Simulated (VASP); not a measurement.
The system is Ga2S3.

```
Ga S
1.0
     6.41200    0.00000    0.00000
    -3.20600    5.55295    0.00000
     0.00000    0.00000   18.05000
Ga S
12 18
Cartesian
  1.0666 1.9830 3.9015
  5.2280 1.9152 6.9098
  0.9554 5.4852 9.9182
  2.1394 3.5700 12.9265
  -2.0220 3.6377 15.9348
  2.2506 0.0677 0.8932
  2.2044 3.7016 6.8278
  -2.1035 3.7599 9.8361
  2.1041 0.0583 12.8444
  1.0016 1.8514 15.8528
  5.3095 1.7930 0.8111
  1.1019 5.4946 3.8194
  0.9983 1.8602 6.2079
  5.3002 1.7947 9.2163
  1.0958 5.4874 12.2246
  2.2077 3.6927 15.2329
  -2.0942 3.7582 0.1913
  2.1102 0.0655 3.1996
  -1.0737 1.8619 3.1340
  4.2627 0.0011 6.1424
  2.1304 3.6922 9.1507
  4.2797 3.6910 12.1590
  -1.0567 5.5518 15.1674
  1.0756 1.8608 0.1257
  2.1057 3.7105 3.1129
  4.2515 3.6788 6.1212
  -1.0602 5.5213 9.1296
  1.1003 1.8425 12.1379
  -1.0455 1.8741 15.1462
  4.2662 0.0317 0.1046
```

The cell was built by a generator and needn't be a form met in nature.

```yaml
Program: VASP 6.6.1
Task: relaxation of cell and atoms
Functional: LDA
Potentials_or_basis: VASP PAW LDA potentials, release 64 (Ga_d, S)
Cutoff: 600 eV
k_mesh: 6 × 6 × 2
Occupations: gaussian, width 0.03 eV
Spin: no spin polarisation
```

At the start: pressure 0.2 GPa; volume 21.42 Å³/atom.

**Question.** Where does the relaxation end?

**Answer.** Over 34 steps the energy falls by 13.0 meV/atom and the volume is 20.42 Å³/atom (-4.7 %); space group P6_1 (No. 169, to 0.05 Å).

Step by step:
| step | energy change (eV) | largest force (eV/Å) | pressure (GPa) | volume (Å³) |
| --- | --- | --- | --- | --- |
| 1 | 0.0000 | 0.5807 | 0.23 | 642.68 |
| 2 | -0.1038 | 0.2509 | -0.96 | 645.52 |
| 3 | -0.1061 | 0.2480 | -0.85 | 645.15 |
| 4 | -0.1963 | 0.2777 | -0.34 | 636.05 |
| 5 | -0.2637 | 0.3405 | 0.94 | 617.10 |
| 6 | -0.3146 | 0.2407 | 0.64 | 615.60 |
| 7 | -0.3437 | 0.1572 | 0.21 | 613.31 |
| 8 | -0.3559 | 0.1208 | 0.07 | 614.55 |
| 9 | -0.3666 | 0.0853 | -0.25 | 617.21 |
| 10 | -0.3734 | 0.0804 | -0.04 | 615.98 |
| 11 | -0.3750 | 0.0940 | 0.14 | 614.99 |
| 12 | -0.3802 | 0.0564 | 0.05 | 615.40 |
| 13 | -0.3823 | 0.0499 | -0.02 | 615.73 |
| 14 | -0.3808 | 0.0943 | -0.15 | 616.39 |
| 15 | -0.3827 | 0.0552 | -0.05 | 615.91 |
| 16 | -0.3849 | 0.0432 | -0.04 | 615.43 |
| 17 | -0.3860 | 0.0449 | -0.03 | 614.91 |
| 18 | -0.3879 | 0.0303 | -0.02 | 614.17 |
| 19 | -0.3886 | 0.0473 | 0.03 | 612.84 |
| 20 | -0.3887 | 0.0320 | 0.02 | 613.20 |
| 21 | -0.3893 | 0.0205 | 0.00 | 612.89 |
| 22 | -0.3894 | 0.0203 | -0.02 | 612.95 |
| 23 | -0.3897 | 0.0114 | 0.02 | 612.58 |
| 24 | -0.3897 | 0.0133 | 0.07 | 612.38 |
| 25 | -0.3899 | 0.0141 | 0.02 | 612.53 |
| 26 | -0.3900 | 0.0167 | -0.02 | 612.65 |
| 27 | -0.3900 | 0.0226 | -0.04 | 612.87 |
| 28 | -0.3900 | 0.0193 | 0.00 | 612.72 |
| 29 | -0.3902 | 0.0117 | -0.02 | 612.73 |
| 30 | -0.3902 | 0.0126 | -0.02 | 612.75 |
| 31 | -0.3903 | 0.0113 | 0.03 | 612.59 |
| 32 | -0.3903 | 0.0118 | 0.02 | 612.54 |
| 33 | -0.3903 | 0.0131 | 0.04 | 612.45 |
| 34 | -0.3904 | 0.0089 | 0.03 | 612.49 |

Final structure:
```
Ga S
1.0
     6.29863    0.00000    0.00000
    -3.14932    5.45478    0.00000
     0.00000    0.00000   17.82700
Ga S
12 18
Direct
  0.34652 0.35843 0.21573
  0.98809 0.34652 0.38240
  0.64157 0.98809 0.54906
  0.65348 0.64157 0.71573
  0.01191 0.65348 0.88240
  0.35843 0.01191 0.04906
  0.67662 0.66844 0.38029
  0.00818 0.67662 0.54695
  0.33156 0.00818 0.71362
  0.32338 0.33156 0.88029
  0.99182 0.32338 0.04695
  0.66844 0.99182 0.21362
  0.32252 0.31891 0.34395
  0.00362 0.32252 0.51061
  0.68109 0.00362 0.67728
  0.67748 0.68109 0.84395
  0.99638 0.67748 0.01061
  0.31891 0.99638 0.17728
  0.99789 0.35522 0.17607
  0.64268 0.99789 0.34274
  0.64478 0.64268 0.50940
  0.00211 0.64478 0.67607
  0.35732 0.00211 0.84274
  0.35522 0.35732 0.00940
  0.67442 0.67127 0.16840
  0.00315 0.67442 0.33507
  0.32873 0.00315 0.50174
  0.32558 0.32873 0.66840
  0.99685 0.32558 0.83507
  0.67127 0.99685 0.00174
```

Time and hardware: the LDA cell relaxation behind this (30 atoms in its input) needed 2 h of wall time on 8 MPI ranks of AMD EPYC 9R45 (Zen 5). The command was `mpirun -np 8 vasp_std > vasp.out`. The host was shared with other jobs.
